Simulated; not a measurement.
The calculation used DFT PBE, scalar-relativistic, plane waves, PAW. All cells share a 420 eV cutoff and Γ-centred k meshes spaced about 0.3 Å⁻¹ or finer (0.25 for metals, 2π included). No spin polarisation.

Temperature and zero-point effects are left out.

Two relaxed structures of BiSb₄:

A.

Space group P4mm (No. 99). a = 5.505 Å, b = 5.505 Å, c = 6.311 Å, α = 90.00°, β = 90.00°, γ = 90.00°
| atom | site | symmetry | x | y | z |
| --- | --- | --- | --- | --- | --- |
| Sb | 1b | 4mm | 0.5000 | 0.5000 | 0.9236 |
| Sb | 2c | 2mm. | 0.5000 | 0.0000 | 0.6873 |
| Sb | 1b | 4mm | 0.5000 | 0.5000 | 0.4222 |
| Bi | 1a | 4mm | 0.0000 | 0.0000 | 0.4634 |

B.

Space group Amm2 (No. 38). a = 8.283 Å, b = 6.283 Å, c = 6.247 Å, α = 90.00°, β = 90.00°, γ = 90.00°
```json
{"atom": "Sb", "site": "8f", "symmetry": "1", "x": "0.1940", "y": "0.2387", "z": "0.4133"}
{"atom": "Bi", "site": "2b", "symmetry": "mm2", "x": "0.5000", "y": "0.0000", "z": "0.1186"}
```

Question: Which would you expect to be lower, and how large is the difference?

Answer: B is lower, by 79 meV/atom. A has space group P4mm (No. 99), 38.3 Å³/atom and no gap on its mesh; B has space group Amm2 (No. 38), 32.5 Å³/atom and no gap. Counting Sb atoms around Bi (those within 1.25 times the shortest such distance or 1.15 times the sum of covalent radii, 1.27 where that leaves under three), A has Bi 4 and B has Bi 8. B holds Sb–Sb nets (shortest 3.00 Å); in A the shortest Sb–Sb distance is 3.13 Å, near bonding range too. The denser one is the lower, and pressure would at first widen the difference. Even the lower one lies +0.16 eV/atom against the reference forms of the elements (uncorrected), so neither is stable at this level. Both come from trial cells of a structure search, whose lowest cell (R-3m, 31.1 Å³/atom) lies 111 meV/atom below the lower of the two.

These runs have no spin–orbit coupling, which can matter for Bi and Sb. Cells relaxed within their symmetry can be saddle points. Some types were kept out of the candidates beforehand, so the set may lack a known form.

Cost: 3 of the runs behind this (PBE cell relaxation; inputs of 5 atoms) needed 2.8 to 6.7 min of wall time each, on one thread of Arm Neoverse V2. Launch command: `dft run input.yaml --threads 1 --pin off --max-ram 2560MiB --backend cpu --events-out ev --progress --plain --runs-dir out`. The hosts were shared, and the program was a development build.
